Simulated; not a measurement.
Level of theory: DFT PBE, scalar-relativistic, plane waves, PAW. All cells share a 420 eV cutoff and Γ-centred k meshes spaced at most about 0.3 Å⁻¹ (about 0.25 or finer for metals, 2π included). No spin polarisation.

Temperature and zero-point effects are left out.

Two forms of La6YO were relaxed alike.

A.

```cif
data_structure
_symmetry_space_group_name_H-M 'R-3m:H'
_symmetry_Int_Tables_number 166
_cell_length_a 3.7306
_cell_length_b 3.7306
_cell_length_c 64.4587
_cell_angle_alpha 90.000
_cell_angle_beta 90.000
_cell_angle_gamma 120.000
_cell_volume 776.91
loop_
_atom_site_label
_atom_site_type_symbol
_atom_site_symmetry_multiplicity
_atom_site_Wyckoff_symbol
_atom_site_fract_x
_atom_site_fract_y
_atom_site_fract_z
_atom_site_occupancy
La1 La 6 c 0.00000 0.00000 0.28731 1
La2 La 6 c 0.33333 0.66667 0.24079 1
La3 La 6 c 0.66667 0.33333 0.18842 1
Y1 Y 3 a 0.00000 0.00000 0.00000 1
O1 O 3 b 0.33333 0.66667 0.16667 1
```

B.

```cif
data_structure
_symmetry_space_group_name_H-M 'R-3m:H'
_symmetry_Int_Tables_number 166
_cell_length_a 10.0173
_cell_length_b 10.0173
_cell_length_c 9.1788
_cell_angle_alpha 90.000
_cell_angle_beta 90.000
_cell_angle_gamma 120.000
_cell_volume 797.65
loop_
_atom_site_label
_atom_site_type_symbol
_atom_site_symmetry_multiplicity
_atom_site_Wyckoff_symbol
_atom_site_fract_x
_atom_site_fract_y
_atom_site_fract_z
_atom_site_occupancy
La1 La 18 h 0.78565 0.21435 0.49411 1
Y1 Y 3 b 0.00000 0.00000 0.50000 1
O1 O 3 a 0.00000 0.00000 0.00000 1
```

Question: Which would you expect to be lower, and how large is the difference?

Answer: A is lower, by 104 meV/atom. A has space group R-3m (No. 166), 32.4 Å³/atom and no gap on its mesh; B has space group R-3m (No. 166), 33.2 Å³/atom and no gap. In A, La on its first site is surrounded by 3 Y at 3.67 Å and 9 La at 3.69–3.73 Å; Y is surrounded by 6 La at 3.67 Å and 6 Y at 3.73 Å; O is surrounded by 6 La at 2.57 Å; 2 more sites not described. In B, La has 1 O at 2.54 Å, 7 La at 3.57–3.72 Å, 2 Y at 3.72–3.74 Å and 4 La at 4.45 Å; around Y lie 12 La at 3.72–3.74 Å and 2 O at 4.59 Å; O has 6 La at 2.54 Å and 2 Y at 4.59 Å. Both come from invented guesses. The lowest form computed isn't among them: it has space group R-3 (No. 148), 32.6 Å³/atom and lies 17 meV/atom below the best shown.

A magnetic state wasn't ruled out in cells without spin, among them R-3m at 32.4 Å³/atom, R-3m at 33.2 Å³/atom. Cells relaxed within their symmetry can be saddle points. Some types were kept out of the candidates beforehand, so the set may lack a known form.
